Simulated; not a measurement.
A 12-atom cell of Sn3GeO8 built on tetragonal HfO2 (relaxed group Pmm2) (no longer in that coordination) was relaxed with 3 functionals in a plane-wave code, cell and atoms free, the symmetry of the start kept (meshes: PBE 8×4×6, r2SCAN 6×4×4, PBEsol 6×4×4). Values at 0 K without nuclear motion; spin polarisation is off, and the phase may be a hypothetical one.

The PBE result:
```cif
data_structure
_symmetry_space_group_name_H-M 'Pmm2'
_symmetry_Int_Tables_number 25
_cell_length_a 3.8750
_cell_length_b 6.4237
_cell_length_c 5.8849
_cell_angle_alpha 90.000
_cell_angle_beta 90.000
_cell_angle_gamma 90.000
_cell_volume 146.49
loop_
_atom_site_label
_atom_site_type_symbol
_atom_site_symmetry_multiplicity
_atom_site_Wyckoff_symbol
_atom_site_fract_x
_atom_site_fract_y
_atom_site_fract_z
_atom_site_occupancy
Sn1 Sn 2 h 0.50000 0.24694 0.54842 1
Ge1 Ge 1 a 0.00000 0.00000 0.94346 1
O1 O 1 c 0.50000 0.00000 0.35470 1
O2 O 2 g 0.00000 0.22515 0.12952 1
O3 O 2 g 0.00000 0.24034 0.68197 1
O4 O 1 c 0.50000 0.00000 0.83545 1
Sn2 Sn 1 b 0.00000 0.50000 0.97300 1
O5 O 1 d 0.50000 0.50000 0.34868 1
O6 O 1 d 0.50000 0.50000 0.82490 1
```

Space group Pmm2 (No. 25), orthorhombic; conventional cell a = 3.875 Å, b = 6.424 Å, c = 5.885 Å, 12.21 Å³ an atom. Sn has 6 O at 1.95–2.32 Å; Ge has 6 O at 1.81–2.18 Å; O has 2 Sn at 1.95 Å; O has 1 Ge at 1.81 Å and 1 Sn at 1.99 Å; O has 3 Sn at 2.09–2.39 Å and 1 Ge at 2.18 Å; O has 2 Ge at 2.04 Å and 2 Sn at 2.32 Å; Sn has 6 O at 1.99–2.39 Å; O has 2 Sn at 2.01 Å (further sites aren't listed).

(1) What lattice does PBEsol give?

(2) What lattice does r2SCAN give?

(3) Held at the r2SCAN cell, what mean stress does PBE find, and does its sign point to its own minimum?

Results:

(1) a = 3.755 Å, b = 6.480 Å, c = 5.578 Å; the volume differs by -7.3 % from PBE's. Sn is surrounded by 6 O at 1.94–2.34 Å; Ge is surrounded by 6 O at 1.81–2.18 Å; O is surrounded by 2 Sn at 1.94 Å (further sites aren't listed).

(2) a = 3.736 Å, b = 6.474 Å, c = 5.616 Å; the volume differs by -7.3 % from PBE's. Sn is surrounded by 6 O at 1.93–2.35 Å; Ge is surrounded by 6 O at 1.79–2.20 Å; O is surrounded by 2 Sn at 1.93 Å (further sites aren't listed).

(3) Yes. PBE +8.37 GPa, and its relaxed volume is +7.8 % from r2SCAN's. Compression counts positive, so a positive stress asks for a larger cell.

Wall time of the runs with 12 atoms in the input: PBE band structure, 9.1 s; r2SCAN relaxation, 48 s; PBE relaxation, 62 s; PBEsol relaxation, 67 s. They ran on one NVIDIA H100 GPU, with 2 threads of AMD EPYC 7R13 (Zen 3). The times give a sense of scale, and aren't a controlled comparison. The hosts were shared, and the program was a development build.
